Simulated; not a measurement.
An input:

```yaml
crystal:
  lattice:
    - [2.5279378965, 0.0, 0.0]
    - [0.0, 2.5279378965, 0.0]
    - [0.0, 0.0, 3.4108698833]
  atoms:
    - { symbol: Mn, position: [1.0, 1.0, 0.0], spin: 2.046 }
    - { symbol: Mn, position: [0.5, 0.5, 0.5], spin: -2.046 }
hamiltonian:
  xc: revpbe
  pseudopotentials:
    kind: paw
    paw:
      Mn: "pseudopotentials/Mn.paw"
basis:
  ecutwfc: 420
  fft_grid_basis: typed
kpoints:
  mp_grid: { grid: [14, 14, 10], shift: [0, 0, 0] }
magnetization:
  spin_polarized: true
scf:
  occupations: { method: fermi_dirac, width: 0.05 }
  lower_state_search: "off"
output:
  stress: true
```

and its output:

```
Engine: dft, x86_64-unknown-linux-gnu
Pseudopotentials: kind: paw
Pseudopotential: Mn, paw, valence charge 15, recommended cutoff 420 eV (normal) 
Functional definition: revPBE
  parameter kappa = 1.245
  parameter beta = 0.06672455060314922
  exchange = pbe_x(kappa = kappa, mu = beta*pi^2/3)
  correlation = pbe_c(beta = beta)
Crystal: 2 atoms, lattice volume = 21.797 Å³
Basis set: ecut = 420 eV, 419 PW (Γ)
Bands: 22, of which v1, the nominal top of the filled ones, is band 15 counted from 1 (14 counted from 0)
Symmetry: 16 space group operations
Space group: P4/mmm (ITA 123), of the structure as read, at distance tolerance 2.8e-5 Å
Magnetic group: BNS 123.350 (UNI 1010), of the structure as read, at distance tolerance 2.8e-5 Å
k-points: 216 of 1960
Non-local potential: Mn, projectors of the file, l = 0: 3, l = 1: 2, l = 2: 3, l = 3: 1
PAW form: soft (Blöchl's): semilocal exchange-correlation on the pseudo side does not see the compensation charge
PAW frozen core: Mn, regenerated for the run's functional, and the local potential with it (the file was generated under x = pbe(κ = 0.804, μ = 0.2195149727645171), c = pbe(β = 0.06672455060314922))
PAW one-centre angular grid: Mn, 590 points (default); XC on 64 Gauss nodes
Initial density: superposition of atomic densities (chi_scale 0.1, normalization cell)
Starting moments: Σ|m| = 4.092 μB on 2 of 2 sites
Starting magnetic order: antiferromagnet; a translation exchanges its spin sublattices: spin-degenerate at every k-point
Initial wavefunctions: pseudopotential atomic-orbital guess
Functional: x = revpbe(κ = 1.245, μ = 0.2195149727645171), c = pbe(β = 0.06672455060314922)
SCF iter   1: F=—  HF=-7804.455449 eV  |F-HF|=—  |Δ(HF+E_count)|=         —  Δρ=7.11e-2 (↑7.11e-2 ↓7.11e-2)  dr2=1.87e0  dr2_m=4.05e-1  M=0.000 μB ∫|m|=3.199 μB  β_m=0.30  ethr=3.10e-3  ⟨swp⟩=3.7  Hψ=16949  notcnv=0
SCF iter   2: F=—  HF=-7804.156558 eV  |F-HF|=—  |Δ(HF+E_count)|=   2.99e-1  Δρ=3.52e-2 (↑3.52e-2 ↓3.52e-2)  dr2=3.77e-1  dr2_m=1.34e-1  M=0.000 μB ∫|m|=3.295 μB  β_m=0.30  ethr=3.10e-3  ⟨swp⟩=2.8  Hψ=8709  notcnv=0  defer=263
SCF iter   3: F=—  HF=-7804.106997 eV  |F-HF|=—  |Δ(HF+E_count)|=   4.96e-2  Δρ=1.60e-2 (↑1.60e-2 ↓1.60e-2)  dr2=1.46e-2  dr2_m=4.04e-2  M=0.000 μB ∫|m|=3.376 μB  β_m=0.30  ethr=1.26e-3  ⟨swp⟩=2.2  Hψ=7087  notcnv=0  defer=263
SCF iter   4: F=—  HF=-7804.135714 eV  |F-HF|=—  |Δ(HF+E_count)|=   2.87e-2  Δρ=1.17e-2 (↑1.17e-2 ↓1.17e-2)  dr2=1.31e-4  dr2_m=2.70e-2  M=0.000 μB ∫|m|=3.366 μB  β_m=0.30  ethr=4.87e-5  ⟨swp⟩=2.9  Hψ=10677  notcnv=0  defer=246
SCF iter   5: F=—  HF=-7804.152296 eV  |F-HF|=—  |Δ(HF+E_count)|=   1.66e-2  Δρ=8.65e-3 (↑8.65e-3 ↓8.65e-3)  dr2=5.39e-4  dr2_m=1.48e-2  M=0.000 μB ∫|m|=3.371 μB  β_m=1.00  ethr=4.37e-7  ⟨swp⟩=2.5  Hψ=9019  notcnv=0  defer=245
SCF iter   6: F=—  HF=-7804.169297 eV  |F-HF|=—  |Δ(HF+E_count)|=   1.70e-2  Δρ=1.80e-3 (↑1.80e-3 ↓1.80e-3)  dr2=2.63e-4  dr2_m=5.45e-4  M=0.000 μB ∫|m|=3.404 μB  β_m=1.00  ethr=4.37e-7  ⟨swp⟩=3.0  Hψ=10110  notcnv=0  defer=245
SCF iter   7: F=—  HF=-7804.170586 eV  |F-HF|=—  |Δ(HF+E_count)|=   1.29e-3  Δρ=6.83e-4 (↑6.83e-4 ↓6.83e-4)  dr2=7.04e-5  dr2_m=4.56e-5  M=0.000 μB ∫|m|=3.411 μB  β_m=1.00  ethr=4.37e-7  ⟨swp⟩=2.0  Hψ=7892  notcnv=0  defer=243
SCF iter   8: F=—  HF=-7804.171800 eV  |F-HF|=—  |Δ(HF+E_count)|=   1.21e-3  Δρ=4.37e-4 (↑4.37e-4 ↓4.37e-4)  dr2=3.66e-5  dr2_m=1.45e-5  M=0.000 μB ∫|m|=3.411 μB  β_m=0.30  ethr=2.35e-7  ⟨swp⟩=2.0  Hψ=7672  notcnv=0  defer=241
Mixer restart at iter 8: flushing history
spin-set hold released at iteration 8 (site moments contracting): the magnetisation degrees of freedom join the quasi-Newton model from the next iteration; the mixer history was flushed
SCF iter   9: F=—  HF=-7804.172702 eV  |F-HF|=—  |Δ(HF+E_count)|=   9.02e-4  Δρ=4.20e-4 (↑4.20e-4 ↓4.20e-4)  dr2=6.80e-6  dr2_m=3.13e-5  M=0.000 μB ∫|m|=3.409 μB  β_m=0.65  ethr=1.22e-7  ⟨swp⟩=2.0  Hψ=7723  notcnv=0  defer=241
SCF iter  10: F=—  HF=-7804.173928 eV  |F-HF|=—  |Δ(HF+E_count)|=   1.23e-3  Δρ=6.51e-4 (↑6.51e-4 ↓6.51e-4)  dr2=2.53e-5  dr2_m=7.51e-5  M=0.000 μB ∫|m|=3.397 μB  β_m=0.82  ethr=2.27e-8  ⟨swp⟩=3.0  Hψ=9111  notcnv=0  defer=241
SCF iter  11: F=—  HF=-7804.173968 eV  |F-HF|=—  |Δ(HF+E_count)|=   3.93e-5  Δρ=4.25e-4 (↑4.25e-4 ↓4.25e-4)  dr2=6.81e-5  dr2_m=1.18e-5  M=0.000 μB ∫|m|=3.394 μB  β_m=0.83  ethr=2.27e-8  ⟨swp⟩=2.7  Hψ=8579  notcnv=0  defer=240
SCF iter  12: F=—  HF=-7804.173968 eV  |F-HF|=—  |Δ(HF+E_count)|=   5.71e-7  Δρ=3.80e-4 (↑3.80e-4 ↓3.80e-4)  dr2=2.67e-5  dr2_m=1.62e-5  M=0.000 μB ∫|m|=3.388 μB  β_m=0.76  ethr=2.27e-8  ⟨swp⟩=2.7  Hψ=8220  notcnv=0  defer=240
SCF iter  13: F=—  HF=-7804.173966 eV  |F-HF|=—  |Δ(HF+E_count)|=   2.71e-6  Δρ=2.20e-4 (↑2.20e-4 ↓2.20e-4)  dr2=5.51e-6  dr2_m=7.73e-6  M=0.000 μB ∫|m|=3.384 μB  β_m=0.88  ethr=2.27e-8  ⟨swp⟩=2.3  Hψ=6994  notcnv=0  defer=240
SCF iter  14: F=—  HF=-7804.173968 eV  |F-HF|=—  |Δ(HF+E_count)|=   2.70e-6  Δρ=7.36e-5 (↑7.36e-5 ↓7.36e-5)  dr2=7.14e-7  dr2_m=8.02e-7  M=0.000 μB ∫|m|=3.377 μB  β_m=0.94  ethr=1.84e-8  ⟨swp⟩=2.1  Hψ=6132  notcnv=0  defer=240
SCF iter  15: F=-7804.173969 eV  HF=-7804.173969 eV  |F-HF|=2.89e-9  |Δ(HF+E_count)|=   3.27e-7  Δρ=5.00e-6 (↑5.00e-6 ↓5.00e-6)  dr2=1.52e-9  dr2_m=4.43e-9  M=0.000 μB ∫|m|=3.375 μB  ethr=3.33e-10  ⟨swp⟩=3.1  Hψ=17928  notcnv=0
SCF 1 converged in 15 iterations: F = -7804.173969 eV  dr2 = 1.52e-9
SCF converged after 15 iterations
Magnetization: 0.0000 μB (15.0000 up, 15.0000 down)
Absolute magnetization: 3.3746 μB (∫|ρ↑−ρ↓|, with the PAW one-centre terms)
Spin contamination: 1.0831 ħ² per cell (⟨S²⟩ above its minimum at these occupations)
Per-site moments (μB) at R_I (Å): [(1.606498424592634, 1.019112397363202), (-1.606498424592634, 1.019112397363202)]
Free energy (F): -7804.173969 eV
Harris-Foulkes:  -7804.173969 eV  (|F-HF|=2.89e-9)
Internal energy: -7804.151589 eV  (E = F + TS)
E sigma→0 (E₀):  -7804.162779 eV
Entropy (-TS):   -0.022380 eV (-11.190 meV/atom)
Fermi energy:    20.110504 eV
--- Per-component energies (eV) ---
  E_band       = -319.834304
  E_kinetic    = 615.640799
  E_local      = -3156.199051  (includes V_loc(G=0)·N_el)
  E_nonlocal   = 474.724202
  E_hartree    = 1314.831584
  E_xc         = -231.445442
  E_vxc        = -296.317348  (∫ρ·V_xc dr)
  E_paw        = -2601.036602  (= ΣΔE_a)
  E_vpaw       = -587.348808  (= ΣTr[D̂ρ^β])
  E_aug_tail   = -0.000017  (compensation charges beyond the density's cutoff)
  E_ewald      = -4220.595998
  E_core_change = -0.071063  (= ΣΔE_core)
  E_smearing   = -0.022380  (= −TS)
  E_closure    = 0.000000  (closes the sum)
  Σ components = -7804.173969   (vs F -7804.173969, Δ=0.00e0)
--- Stress (GPa, compression-positive) ---
       14.270137       0.000000       0.000000
        0.000000      14.270137       0.000000
        0.000000       0.000000      12.807349
  P = ⅓ Tr σ = 13.7825 GPa (137.825 kbar)
```

Timing: the revPBE equation of state behind this (2 atoms in its input) needed 6.2 s of wall time on 2 threads of Intel Xeon Platinum 8259CL (Skylake/Cascade Lake). The host was shared, so the time is rough. The program was a development build.
